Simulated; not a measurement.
The calculation used an electronic-structure code, DFT PBE, scalar-relativistic, plane waves, PAW. Settings: cutoff 420 eV, Γ-centred meshes spaced at most about 0.3 Å⁻¹, and about 0.25 Å⁻¹ or finer for metals (2π included), Gaussian smearing. No spin polarisation in the final relaxations.

Temperature and zero-point effects are left out. All come from trial cells, and lower structures may exist.

Question: Which of these relaxed structures of Ta2Bi2O is the lowest in energy?
A. Space group P4/mmm (No. 123), tetragonal, a = 5.150 Å, c = 3.876 Å. Ta on its first site has 8 Bi at 3.22 Å and 4 Ta at 3.64 Å; around Ta on its second site lie 2 O at 1.94 Å, 8 Bi at 3.22 Å and 4 Ta at 3.64 Å; around Bi lie 2 O at 2.58 Å and 8 Ta at 3.22 Å; O is surrounded by 2 Ta at 1.94 Å and 4 Bi at 2.58 Å.
B. Space group P6/mmm (No. 191), hexagonal, a = 5.271 Å, c = 6.450 Å. Around Ta lie 1 O at 1.92 Å, 1 Ta at 2.62 Å and 6 Bi at 3.31 Å; Bi has 3 Bi at 3.04 Å and 6 Ta at 3.31 Å; O has 2 Ta at 1.92 Å.
C. Space group P-6m2 (No. 187), hexagonal, a = 4.432 Å, c = 6.230 Å. Ta is surrounded by 1 Ta at 2.77 Å, 3 Bi at 2.91 Å, 3 O at 2.91 Å, 3 Bi at 3.09 Å and 1 Ta at 3.46 Å; around Bi on its first site lie 6 Ta at 3.09 Å and 2 O at 3.11 Å; around Bi on its second site lie 3 O at 2.56 Å and 6 Ta at 2.91 Å; around O lie 3 Bi at 2.56 Å, 6 Ta at 2.91 Å and 2 Bi at 3.11 Å.
D. Space group P-3m1 (No. 164), trigonal, a = 3.338 Å, c = 10.509 Å. Around Ta lie 3 Ta at 2.73 Å, 3 Bi at 3.19 Å and 6 Ta at 3.34 Å; Bi has 3 O at 2.60 Å and 3 Ta at 3.19 Å; around O lie 6 Bi at 2.60 Å.

Answer: A. It has space group P4/mmm (No. 123); the next, D, with space group P-3m1 (No. 164), lies 72 meV/atom higher. Counting Bi or Ta atoms around O (for each partner element, those within 1.25 times its shortest distance or 1.15 times the sum of covalent radii, where it is the nearest in units of that sum or under 1.3; a plus sign parts groups by distance over the sum of covalent radii; the shortest distance is added where it exceeds 1.18 times the sum of covalent radii), the lowest has O 2+4 and the next has O 6 from 2.6 Å. Even the lowest lies +0.11 eV/atom against the elements.

These runs have no spin–orbit coupling, which can matter for Bi and Ta. Cells relaxed within their symmetry can be saddle points. Some candidate types were left out of the draw beforehand, so a known form may be missing.

Time and hardware: 4 of the runs behind this (PBE cell relaxation; inputs of 5 atoms) took 2.1 to 6.2 min of wall time each, on one thread of AMD EPYC (Zen 3). Launch command: `dft run input.yaml --threads 1 --pin off --max-ram 2560MiB --backend cpu --events-out ev --progress --plain --runs-dir out`. The hosts were shared, so the times are rough. The program was a development build.
